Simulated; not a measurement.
Level of theory: DFT PBE+D3(BJ), scalar-relativistic, plane waves, PAW. Settings: cutoff 420 eV, Γ-centred meshes spaced at most about 0.3 Å⁻¹, and about 0.25 Å⁻¹ or finer for metals (2π included), Gaussian smearing. No spin polarisation in the final relaxations.

These are static total energies at zero pressure.

Two forms of BC were relaxed alike.

1.

Space group P-6m2 (No. 187). a = 2.714 Å, b = 2.714 Å, c = 2.382 Å, α = 90.00°, β = 90.00°, γ = 120.00°
```tsv
atom	site	symmetry	x	y	z
B	1e	-6m2	0.6667	0.3333	0.0000
C	1a	-6m2	0.0000	0.0000	0.0000
```

2.

Space group C2/m (No. 12). a = 4.742 Å, b = 2.758 Å, c = 4.894 Å, α = 90.00°, β = 109.25°, γ = 90.00°
| atom | site | symmetry | x | y | z |
| --- | --- | --- | --- | --- | --- |
| B | 4i | m | 0.1877 | 0.5000 | 0.8136 |
| C | 4i | m | 0.8613 | 0.5000 | 0.8256 |

Problem. Which would you expect to be lower, and how large is the difference?

Solution. Cell 2 is lower, by 145 meV/atom. Cell 1 has space group P-6m2 (No. 187), 7.6 Å³/atom and no gap on its mesh; cell 2 has space group C2/m (No. 12), 7.6 Å³/atom and no gap. Counting C atoms around B (those within 1.25 times the shortest such distance or 1.15 times the sum of covalent radii, 1.27 where that leaves under three; a plus sign parts nearer from farther groups), cell 1 has B 3 and cell 2 has B 3+1. Even the lower one lies +0.31 eV/atom against the reference forms of the elements (uncorrected), so neither is stable at this level. Both come from invented guesses.

In P-6m2 an odd number of electrons in the primitive cell allows no gap without spin; a larger cell or a magnetic state could open one. Cells relaxed within their symmetry can be saddle points.

Cost: of two of the runs behind this (PBE+D3(BJ) cell relaxation; inputs of 2 to 4 atoms), the shorter took 2.7 min of wall time and the longer 6.4 min, on one thread of Intel Xeon at 2.5 GHz (Skylake/Cascade Lake). Launch command: `dft run input.yaml --threads 1 --pin off --max-ram 2560MiB --backend cpu --events-out ev --progress --plain --runs-dir out`. The hosts were shared, and the program was a development build.
